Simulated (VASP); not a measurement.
Crystal: TePt.

```
Pt Te
1.0
     3.95488    0.00000    0.00000
    -1.97744    3.42502    0.00000
     0.00000    0.00000    3.85976
Pt Te
1 1
Cartesian
  0.0000 0.0000 0.0000
  1.9774 1.1417 1.9299
```

Measurements of this composition are mostly on another form, of space group No. 166.

Base run:

- Program: VASP 6.6.1
- Functional: PBE
- Potentials or basis: VASP PAW PBE potentials, release 64 (Pt, Te)
- Cutoff: 520 eV
- k mesh: 6 × 6 × 5
- Occupations: gaussian, width 0.05 eV
- Spin: collinear spin, zero start
- Starting moments: [0.0, 0.0] μB
- Hubbard terms: Pt d U = 7 eV

Its results: band gap on the k mesh none (metal or under the smearing width); pressure -13.5 GPa; net moment 0.00 μB per cell.

Problem. The run is repeated on the same cell with these changes: hubbard terms from Pt d U = 7 eV to Pt d U = 4 eV; further incar settings from ALGO = Normal; EDIFF = 1e-07; NBANDS = 19 to ALGO = Fast; EDIFF = 1e-07; NBANDS = 19. What comes out?

Solution. Band gap on the k mesh none (metal or under the smearing width); pressure -12.5 GPa; net moment 0.00 μB per cell.

Caveats: the U is typed as a test and isn't derived for this compound.

Run times: of two timed runs behind this (PBE+U single point; inputs of 2 atoms), the shorter took 40 s of wall time and the longer 45 s, on one MPI rank of Intel Xeon Platinum 8488C (Sapphire Rapids). Launch command: `mpirun -np 1 vasp_std > vasp.out`. The hosts were shared with other jobs, which can slow a run.
